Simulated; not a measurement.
**RaS (CsCl type): other levels of theory at one geometry**

An exercise on one series of results from a longer session: the logs are not shown, and one member is left open.

Computed with an electronic-structure code (DFT at several levels, plane waves, PAW, unless a step's input says otherwise).

2 further runs of the same task are left out: 2 that didn't finish.

### Starting point

It takes space group Pm-3m (No. 221, cubic). Conventional cell: a = 3.946 Å, b = 3.946 Å, c = 3.946 Å, α = 90.00°, β = 90.00°, γ = 90.00°. Ra (site symmetry m-3m) has 8 S at 3.42 Å as nearest neighbours. S (site symmetry m-3m) has 8 Ra at 3.42 Å as nearest neighbours.

Coordinates:

```cif
data_structure
_symmetry_space_group_name_H-M 'Pm-3m'
_symmetry_Int_Tables_number 221
_cell_length_a 3.9461
_cell_length_b 3.9461
_cell_length_c 3.9461
_cell_angle_alpha 90.000
_cell_angle_beta 90.000
_cell_angle_gamma 90.000
_cell_volume 61.45
loop_
_atom_site_label
_atom_site_type_symbol
_atom_site_symmetry_multiplicity
_atom_site_Wyckoff_symbol
_atom_site_fract_x
_atom_site_fract_y
_atom_site_fract_z
_atom_site_occupancy
Ra1 Ra 1 a 0.00000 0.00000 0.00000 1
S1 S 1 b 0.50000 0.50000 0.50000 1
```

This cell comes from an earlier session at PBE: 30.723 Å³/atom at 0.00 GPa, on a 6×6×6 mesh, mesh gap 1.93 eV.

Levels to run: PBE+SOC; r²SCAN; PBEsol; LDA. Hardware: 2 threads of Arm Neoverse V1, shared host.

Set-up of the first run:

The input, input.yaml:

```yaml
crystal:
  lattice:
    - [3.9460871057, 0.0, 0.0]
    - [0.0, 3.9460871057, 0.0]
    - [0.0, 0.0, 3.9460871057]
  atoms:
    - { symbol: Ra, position: [0.0, 0.0, 0.0] }
    - { symbol: S, position: [0.5, 0.5, 0.5] }
basis:
  ecutwfc: 600
  ecutrho_ratio: 5
kpoints:
  mp_grid: { grid: [6, 6, 6] }
hamiltonian:
  xc: pbe
scf:
  occupations: { method: gaussian, width: 0.05 }
output:
  forces: true
  stress: true
  eigenvalues: true
  populations: true
  dos: { projected: true, de: 0.02 }
  write_density: true
  write_potential: true
  elf: true
  volumetric_format: npy
magnetization:
  noncollinear: true
  spin_orbit: true
```

On the command line:

```console
> dft run input.yaml --threads 2 --pin off --max-ram 3072MiB --backend cpu --events-out ev --progress --plain --runs-dir out
```

Steps of the session up to this table: PBE+SOC; r²SCAN; PBEsol; LDA.

One of the session's tables, all rows but one given; the rest of the session is left out.

```
  level  gap on the mesh (eV)  pressure (GPa)
    PBE                  1.93             0.0
    LDA                     ?               ?
 PBEsol                  1.81            -2.4
PBE+SOC                  1.80            -0.1
 r²SCAN                  2.33            -0.2
```

Estimate the missing values for LDA.

The run gave: gap on the mesh (eV): 1.74; pressure (GPa): -3.8. In the column «gap on the mesh (eV)» it is the lowest.

The pressure runs from -3.8 GPa (LDA) to 0.0 GPa (PBE); a negative pressure means that level wants a smaller cell, a positive one a larger cell. The gap is widest with r²SCAN (2.33 eV) and narrowest with LDA (1.74 eV). Total energies of different levels have different zeros and can't be compared.
